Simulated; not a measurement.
**The stack of antimonene under In2Se2, shifted by a third of the diagonal between two gates**

How do the bands of the stack of antimonene under In2Se2, shifted by a third of the diagonal follow a displacement field between two gates?

Calculated with an electronic-structure code; plane-wave DFT, PBE-D3(BJ), built-in PAW.

Report form: the programs' logs are mostly left out.

**1. Set-up**

The cell holds 6 atoms: 2 Sb, 2 Se and 2 In. Its edges and angles: a = 4.127 Å, b = 4.127 Å, c = 27.843 Å, α = 90.0°, β = 90.0°, γ = 120.0°. Regions: layer 1: antimonene, 2 atoms (2 Sb); layer 2: In2Se2, 4 atoms (2 Se and 2 In). Vacuum lies along c.

**2. Relaxation**

The starting cell is a guess, so the in-plane lattice and the atoms are relaxed first, with the slab cut off from its images along the normal. The program lengthens the vector along the normal by itself, so c and the volume that it reports differ from the typed ones.

input.yaml

```yaml
crystal:
  lattice:
    - [4.127, 0.0, 0.0]
    - [-2.0635, 3.5740868414, 0.0]
    - [0.0, 0.0, 27.8429094641]
  atoms:
    - { symbol: Sb, position: [0.6666666667, 0.3333333333, 0.3232420811] }
    - { symbol: Sb, position: [0.3333333333, 0.6666666667, 0.3825031293] }
    - { symbol: Se, position: [0.6666666667, 0.3333333333, 0.4920462791] }
    - { symbol: In, position: [0.3333333333, 0.6666666667, 0.5334016817] }
    - { symbol: In, position: [0.3333333333, 0.6666666667, 0.6354025162] }
    - { symbol: Se, position: [0.6666666667, 0.3333333333, 0.6767579189] }
  periodic: [true, true, false]
kpoints:
  mp_grid: { grid: [12, 12, 1] }
hamiltonian:
  xc: pbe
  dispersion: d3bj
scf:
  occupations: { method: fermi_dirac, width: 0.05 }
  convergence: { dr2_threshold: 1.0e-09 }
relax:
  f_tol: 0.004
  max_steps: 90
  cell: {}
output:
  write_potential: true
  write_density: true
  volumetric_format: npy
```

Started as:

```sh
dft run input.yaml --threads 8 --pin off --max-ram 12288MiB --backend cpu --events-out ev --progress --plain --runs-dir out
```

Elapsed: 71 s, on 8 threads of Arm Neoverse V2, shared host; peak memory 1.9 GiB.

The steps of the relaxation:

```csv
step,energy less that of the first step (eV),largest force component (eV/Å),volume (Å³)
1,0.0000,0.6663,641.43
2,0.0560,1.3904,621.31
3,-0.0727,0.0651,630.07
4,-0.0801,0.0981,620.72
5,-0.0804,0.0644,615.59
6,-0.0825,0.0053,617.95
7,-0.0825,0.0004,617.79
8*,-0.0812,0.0005,617.79
```

Relaxation steps marked * repeat the geometry before them on a plane-wave basis chosen anew for their cell, so energy and pressure can jump there. Relaxation steps 2, 5 were tried and not accepted.

Forces are held to the 6 operations that the run works with; a distortion that breaks them can't arise in this run.

```
cell as run  before  after  change
      a (Å)   4.127  4.050  -1.9 %
      b (Å)   4.127  4.050  -1.9 %
```

The atoms that moved most (Å, along periodic axes as changes of fractional coordinates times the final cell, across vacuum about the mean position):

```csv
atom,dx,dy,dz,length
Se6,0.000,0.000,0.146,0.146
Se3,0.000,0.000,-0.081,0.081
Sb1,0.000,0.000,-0.071,0.071
Sb2,0.000,0.000,-0.067,0.067
In4,0.000,0.000,0.057,0.057
In5,0.000,0.000,0.017,0.017
```

The relaxed structure:

```xyz
6
Lattice="4.0502 0.0000 0.0000 -2.0251 3.5076 0.0000 0.0000 0.0000 43.4858" Properties=species:S:1:pos:R:3
Sb    2.0251    1.1692    8.9287
Sb    0.0000    2.3384   10.5829
Se    2.0251    1.1692   13.6186
In    0.0000    2.3384   14.9084
In    0.0000    2.3384   17.7083
Se    2.0251    1.1692   18.9888
```

The lattice constant a goes from 4.127 to 4.050 Å.

**3. Gated layer, displacement field 0**

The slab is cut off from its images along the normal. Two sheets of opposite charge stand for the gates, so the stack stays neutral in a displacement field; barriers ahead of the sheets keep electrons from leaking to them. The uncharged case sets the zero.

The cell differs from the one that the last finished run ended in (c 43.486 → 49.860 Å).

input.yaml

```yaml
crystal:
  lattice:
    - [4.0502322034, 0.0, 0.0]
    - [-2.0251161017, 3.5076039794, 0.0]
    - [0.0, 0.0, 49.8601686749]
  atoms:
    - { symbol: Sb, position: [0.6666666667, 0.3333333333, 0.3991161789] }
    - { symbol: Sb, position: [0.3333333333, 0.6666666667, 0.4322940874] }
    - { symbol: Se, position: [0.6666666667, 0.3333333333, 0.4931779882] }
    - { symbol: In, position: [0.3333333333, 0.6666666667, 0.5190462272] }
    - { symbol: In, position: [0.3333333333, 0.6666666667, 0.5752018419] }
    - { symbol: Se, position: [0.6666666667, 0.3333333333, 0.6008838211] }
  periodic: [true, true, false]
  symmetry: { detect: true }
kpoints:
  mp_grid: { grid: [42, 42, 1] }
  band_path:
    path: [[0, 0, 0], [0.5, 0, 0], [0.33333333, 0.33333333, 0], [0, 0, 0]]
    npoints: 16
hamiltonian:
  xc: pbe
  dispersion: d3bj
scf:
  occupations: { method: fermi_dirac, width: 0.02585 }
  convergence: { dr2_threshold: 1.0e-10 }
output:
  forces: true
  eigenvalues: true
  dos: { projected: true, e_range: [-3, 3], de: 0.01 }
  write_potential: true
  write_density: true
  volumetric_format: npy
  elf: true
external_charges:
  - { charge: 0, barrier: 10, axis: 3, height: 34.46, sigma: 0.25 }
  - { charge: 0, barrier: 10, axis: 3, height: 15.4, sigma: 0.25 }
```

The job ended after 2.8 min (8 threads; peak memory 4.6 GiB).

This step gave:

```yaml
gap_along_the_path: 0.6019 eV
smallest_direct_gap_along_the_path: 0.6019 eV
gap_the_smaller_of_path_and_mesh: 0.6019 eV
potential_beyond_the_upper_barrier_and_gate_less_the_barrier_from_the_fermi_level: 4.494 eV
```

Running mean over a fixed 2.6 Å (it still follows the layers) of the planar mean; beyond a gate it holds the 10 eV model barrier. The electron's electrostatic potential energy less the Fermi level by z:

z (Å), electron's electrostatic potential energy less the Fermi level (eV) and a bar from the least value:
```
        4       14.3 ##############################
        5       14.3 ##############################
        6       14.3 ##############################
        7       14.3 ##############################
        8       14.3 ##############################
        9       14.3 ##############################
       10       14.3 ##############################
       11       14.3 ##############################
       12       14.3 ##############################
       13       14.3 ##############################
       14       14.1 #############################
       15       10.9 ########################
       16        7.0 ###################
       17        4.3 ##############
       18        3.0 #############
       19       -0.6 #######
       20       -4.0 ##
       21       -5.1 
       22       -2.3 ####
       23        0.0 ########
       24       -1.0 ######
       25       -4.9 #
       26       -4.5 #
       27       -2.6 ####
       28       -3.3 ###
       29       -5.2 
       30       -3.1 ###
       31        1.2 ##########
       32        3.9 ##############
       33        4.6 ###############
       34        7.7 ####################
       35       11.5 ##########################
       36       14.4 ##############################
       37       14.5 ##############################
       38       14.5 ##############################
       39       14.5 ##############################
       40       14.5 ##############################
       41       14.5 ##############################
       42       14.5 ##############################
       43       14.5 ##############################
       44       14.5 ##############################
       45       14.5 ##############################
       46       14.5 ##############################
```

The density of states has structure finer than the step of the table below, so its rows give means over 0.2 eV, whole bins alone (the curve runs from -3 to 2.28 eV). Peaks (eV: height): -2.97: 9.09, -2.85: 16.2, -2.62: 8.61, -2.41: 7.62, -1.60: 10.7, 1.35: 8.27, 1.47: 8.03.

Density of states against energy, zero at the Fermi level of the run, which the smearing sets inside the gap; means over each step:

```csv
energy (eV),density of states (states/eV a cell)
-2.8,6.63
-2.6,6.18
-2.4,5.27
-2.2,3.99
-2.0,3.55
-1.8,5.05
-1.6,4.28
-1.4,1.90
-1.2,1.64
-1.0,1.51
-0.8,1.71
-0.6,1.62
-0.4,0.276
-0.2,0
0.0,0
0.2,0.00283
0.4,0.138
0.6,1.53
0.8,3.30
1.0,4.50
1.2,4.24
1.4,6.98
1.6,4.38
1.8,2.55
2.0,2.81
```

Projected DOS per atom over height of the atomic layer and energy from the Fermi level. Layers: Sb Sb Se In In Se from below.

Values in states/eV, 22 rows by 6 columns, each cell a mean:
```
0.69 0.72 0.11 0.32 0.33 0.12
0.63 0.70 0.15 0.38 0.38 0.12
1.00 1.06 0.26 0.53 0.46 0.20
1.01 1.04 0.72 1.15 1.16 0.73
0.45 0.40 0.69 0.97 1.15 0.79
0.51 0.40 0.66 0.94 0.93 0.70
0.47 0.36 0.41 0.75 0.45 0.34
0.06 0.04 0.07 0.11 0.06 0.05
0.01 0.00 0.01 0.00 0.01 0.01
0.00 0.00 0.00 0.00 0.00 0.00
0.02 0.02 0.00 0.00 0.00 0.00
0.16 0.17 0.00 0.00 0.00 0.00
0.79 0.80 0.21 0.10 0.06 0.15
0.71 0.70 0.06 0.04 0.01 0.02
0.78 0.77 0.02 0.02 0.01 0.02
0.93 0.86 0.07 0.04 0.05 0.09
1.26 1.05 0.76 0.36 0.35 0.83
1.32 1.29 0.62 0.33 0.32 0.75
0.67 0.68 0.83 0.30 0.28 0.99
1.02 0.92 1.16 0.48 0.39 1.30
0.85 0.81 1.44 0.61 0.49 1.57
0.96 0.68 2.16 0.50 0.51 2.48
```
Columns: height of the atomic layer (Å) from 19.9 to 30.0 (not evenly spaced); rows upwards: energy from the Fermi level (eV) from -2.98 to 2.27.

Electronic bands along the path, in eV, zero at the Fermi level of the run, which the smearing sets inside the gap:

```
  point  band 41  band 42  band 43  band 44  band 45  band 46  band 47  band 48
      Γ    -1.95    -0.87    -0.32    -0.32     0.29     1.21     1.78     2.45
halfway    -2.47    -1.64    -1.31    -0.91     0.84     1.23     1.55     3.04
      M    -2.89    -2.63    -1.95    -1.90     0.61     0.70     1.32     2.05
halfway    -2.99    -2.65    -2.41    -1.88     1.09     1.21     1.45     2.62
      K    -2.91    -2.84    -2.14    -2.11     0.66     1.28     1.51     2.34
halfway    -2.83    -2.27    -1.67    -0.93     1.33     1.72     2.06     2.30
      Γ    -1.95    -0.87    -0.32    -0.32     0.29     1.21     1.78     2.45
```

Electrostatic potential energy in the ca plane at fractional y = 0.333, with atoms of Sb and Se within 0.2 Å of it. With pseudopotentials it is smooth inside the atoms' cores, unlike the true potential.

Ten even steps from '0' (-29 eV) to '9' (6 eV), each cell a mean:
```
99888888887653356777778776556677777777765556
99888888877410014677788752112677777777641113
99888888876200002677887632431477777777612431
99888888876100001678887623541377777777513541
99888888876200003677888731331477777777622321
99888888877510025777788763113677777777752124
99888888887654456777778776556667777777666567
99888888888777776666778877776666777766667777
99888888888877776555678887776556677765567778
99888888888877776555678887776556677765567778
99888888888777676666778877776666777766667777
```
Columns run along c (16.0 Å, from fractional 0.30 to 0.62 of the cell; values clipped at the 3rd and 97th percentile), rows up along a (4.1 Å). Atoms in or near the plane, at fractional coordinates: Sb at (0.40, 0.67), Se at (0.49, 0.67), Se at (0.60, 0.67).

Valence density in the ca plane at fractional y = 0.333, with atoms of Sb and Se within 0.2 Å of it. It is the smooth field of the valence electrons, not physical close to the nuclei.

Ten steps, logarithmic in the rise over the least value, from '0' (0 e/Å³) to '9' (33 e/Å³), each cell a mean:
```
00000000000011111100000001111100000000011111
00000000000134421100000012432100000000123432
00000000001257742100000125874210000000126873
00000000001268852100000136995210000000137984
00000000001246641100000125773110000000125763
00000000000123321100000012332100000000112332
00000000000011111100000001111100000000011111
00000000000000001110000000000000000000000000
00000000000000001111000000000110000001100000
00000000000000001111000000000010000001100000
00000000000000011110000000000000000000000000
```
Columns run along c (16.0 Å, from fractional 0.30 to 0.62 of the cell), rows up along a (4.1 Å). Atoms in or near the plane, at fractional coordinates: Sb at (0.40, 0.67), Se at (0.49, 0.67), Se at (0.60, 0.67).

ELF in the ca plane at fractional y = 0.333, with atoms of Sb and Se within 0.2 Å of it. It is the smooth field of the valence electrons, not physical close to the nuclei.

Ten even steps from '0' (0.00) to '9' (0.85), each cell a mean:
```
00000013578765456654310378887532211122478888
00000135899643234532102699888752100014788899
00000247998520023421003898458863100014786469
00000247998410013321004997227863100025784149
00000146998520023431003898558863100014787579
00000125799643335542101699888752100113688899
00000012467765556654310267887532222222467888
00000000123444556556641023443222344322234443
00000000000012345456762000112222345432222110
00000000000112345456762000122222345432222110
00000000124555566556631024554322333322235554
```
Columns run along c (16.0 Å, from fractional 0.30 to 0.62 of the cell), rows up along a (4.1 Å). Atoms in or near the plane, at fractional coordinates: Sb at (0.40, 0.67), Se at (0.49, 0.67), Se at (0.60, 0.67).

The gap, the smaller of path and mesh, is 0.602 eV.

**4. Gated layer, displacement field 0.543 V/nm**

input.yaml: that of step 3 with these lines changed.

```diff
@@ -28,3 +28,2 @@
   eigenvalues: true
-  dos: { projected: true, e_range: [-3, 3], de: 0.01 }
   write_potential: true
@@ -32,5 +31,6 @@
   volumetric_format: npy
-  elf: true
 external_charges:
   - { charge: 0, barrier: 10, axis: 3, height: 34.46, sigma: 0.25 }
+  - { charge: -0.004262, axis: 3, height: 35.96, sigma: 0.5 }
   - { charge: 0, barrier: 10, axis: 3, height: 15.4, sigma: 0.25 }
+  - { charge: 0.004262, axis: 3, height: 13.9, sigma: 0.5 }
```

Wall time 2.9 min (8 threads); peak memory 4.6 GiB; 23 min of CPU time.

This step gave:

```yaml
gap_along_the_path: 0.6252 eV
smallest_direct_gap_along_the_path: 0.6252 eV
gap_the_smaller_of_path_and_mesh: 0.6252 eV
potential_beyond_the_upper_barrier_and_gate_less_the_barrier_from_the_fermi_level: 4.788 eV
```

The electronic bands at the labelled points (eV, zero at the Fermi level of the run, which the smearing sets inside the gap):

| point | band 41 | band 42 | band 43 | band 44 | band 45 | band 46 | band 47 | band 48 |
| --- | --- | --- | --- | --- | --- | --- | --- | --- |
| Γ | -1.93 | -0.86 | -0.33 | -0.33 | 0.30 | 1.22 | 1.78 | 2.44 |
| halfway | -2.45 | -1.62 | -1.33 | -0.92 | 0.84 | 1.25 | 1.56 | 3.04 |
| M | -2.87 | -2.61 | -1.96 | -1.91 | 0.62 | 0.71 | 1.31 | 2.04 |
| halfway | -2.98 | -2.63 | -2.41 | -1.89 | 1.11 | 1.23 | 1.44 | 2.61 |
| K | -2.89 | -2.83 | -2.14 | -2.12 | 0.65 | 1.29 | 1.53 | 2.36 |
| halfway | -2.82 | -2.28 | -1.65 | -0.94 | 1.35 | 1.73 | 2.06 | 2.29 |
| Γ | -1.93 | -0.86 | -0.33 | -0.33 | 0.30 | 1.22 | 1.78 | 2.44 |

The gap, the smaller of path and mesh, is 0.625 eV.

**5. Gated layer, displacement field 1.09 V/nm**

input.yaml: that of step 4 with these lines changed.

```diff
@@ -33,4 +33,4 @@
   - { charge: 0, barrier: 10, axis: 3, height: 34.46, sigma: 0.25 }
-  - { charge: -0.004262, axis: 3, height: 35.96, sigma: 0.5 }
+  - { charge: -0.008524, axis: 3, height: 35.96, sigma: 0.5 }
   - { charge: 0, barrier: 10, axis: 3, height: 15.4, sigma: 0.25 }
-  - { charge: 0.004262, axis: 3, height: 13.9, sigma: 0.5 }
+  - { charge: 0.008524, axis: 3, height: 13.9, sigma: 0.5 }
```

It took 2.7 min on 8 threads; peak memory 4.6 GiB; 22 min of CPU time.

Electronic bands along the path, in eV, zero at the Fermi level of the run, which the smearing sets inside the gap:

```
  point  band 41  band 42  band 43  band 44  band 45  band 46  band 47  band 48
      Γ    -1.90    -0.85    -0.34    -0.34     0.31     1.24     1.77     2.42
halfway    -2.42    -1.61    -1.34    -0.93     0.84     1.27     1.57     3.04
      M    -2.84    -2.60    -1.97    -1.91     0.64     0.73     1.31     2.04
halfway    -2.96    -2.62    -2.41    -1.89     1.13     1.25     1.43     2.60
      K    -2.86    -2.82    -2.14    -2.12     0.65     1.30     1.55     2.37
halfway    -2.82    -2.29    -1.63    -0.95     1.36     1.74     2.06     2.28
      Γ    -1.90    -0.85    -0.34    -0.34     0.31     1.24     1.77     2.42
```

The gap, the smaller of path and mesh, is 0.649 eV.

**6. Gated layer, displacement field 2.17 V/nm**

input.yaml: that of step 5 with these lines changed.

```diff
@@ -28,2 +28,3 @@
   eigenvalues: true
+  dos: { projected: true, e_range: [-3, 3], de: 0.01 }
   write_potential: true
@@ -31,6 +32,7 @@
   volumetric_format: npy
+  elf: true
 external_charges:
   - { charge: 0, barrier: 10, axis: 3, height: 34.46, sigma: 0.25 }
-  - { charge: -0.008524, axis: 3, height: 35.96, sigma: 0.5 }
+  - { charge: -0.017048, axis: 3, height: 35.96, sigma: 0.5 }
   - { charge: 0, barrier: 10, axis: 3, height: 15.4, sigma: 0.25 }
-  - { charge: 0.008524, axis: 3, height: 13.9, sigma: 0.5 }
+  - { charge: 0.017048, axis: 3, height: 13.9, sigma: 0.5 }
```

Elapsed: 2.8 min, on 8 threads; peak memory 4.6 GiB.

The gap, the smaller of path and mesh, is 0.697 eV.

**7. Gated layer, displacement field 4.34 V/nm**

input.yaml: that of step 6 with these lines changed.

```diff
@@ -35,4 +35,4 @@
   - { charge: 0, barrier: 10, axis: 3, height: 34.46, sigma: 0.25 }
-  - { charge: -0.017048, axis: 3, height: 35.96, sigma: 0.5 }
+  - { charge: -0.034096, axis: 3, height: 35.96, sigma: 0.5 }
   - { charge: 0, barrier: 10, axis: 3, height: 15.4, sigma: 0.25 }
-  - { charge: 0.017048, axis: 3, height: 13.9, sigma: 0.5 }
+  - { charge: 0.034096, axis: 3, height: 13.9, sigma: 0.5 }
```

It took 2.8 min on 8 threads; peak memory 4.6 GiB; 22 min of CPU time.

Running mean over a fixed 2.6 Å (it still follows the layers) of the planar mean; beyond a gate it holds the 10 eV model barrier. Electron's electrostatic potential energy less the Fermi level against z:

```csv
z (Å),electron's electrostatic potential energy less the Fermi level (eV)
4,12.3
5,12.3
6,12.3
7,12.3
8,12.3
9,12.3
10,12.3
11,12.3
12,12.3
13,12.3
14,12.2
15,9.29
16,5.90
17,3.56
18,2.63
19,-0.752
20,-4.12
21,-5.23
22,-2.36
23,-0.0572
24,-0.909
25,-4.76
26,-4.41
27,-2.47
28,-3.06
29,-4.99
30,-2.84
31,1.63
32,4.60
33,5.72
34,9.26
35,13.5
36,16.6
37,16.8
38,16.9
39,16.9
40,16.9
41,16.9
42,16.9
43,16.9
44,16.9
45,16.9
46,16.9
```

The gap, the smaller of path and mesh, is 0.795 eV.

**8. The series together**

This step: plane-wave DFT, PBE-D3(BJ), built-in PAW; response to a displacement field between two gates.

The potential behind each gate is read from every run and counted from the uncharged case.

This step gave:

| Property | Result |
| --- | --- |
| electrostatic distance between the gates | 10.19 Å |
| geometric distance between the gates | 22.06 Å |

(Continued in part 2 of 2.)

[Logs are printed without paths, hosts, clocks, repeated set-up lines and the standing remarks that a program may print on its own settings, such as how far it seeks lower states.]

[Hosts, paths, dates, database ids (printed as entryN), source tags and the programs' standing remarks are cut or masked in the printed files.]

[Maps of the electrostatic potential energy from the program leave out the sawtooth potential of an applied field or a dipole correction, so their vacuum need not be flat; planar profiles and work functions include it.]

[The density of states shown here was stored with 400 of the rows of the run's finer table, so its peaks can read low, often by over a quarter, or be missed, and its means over a window can be off by a tenth or more.]
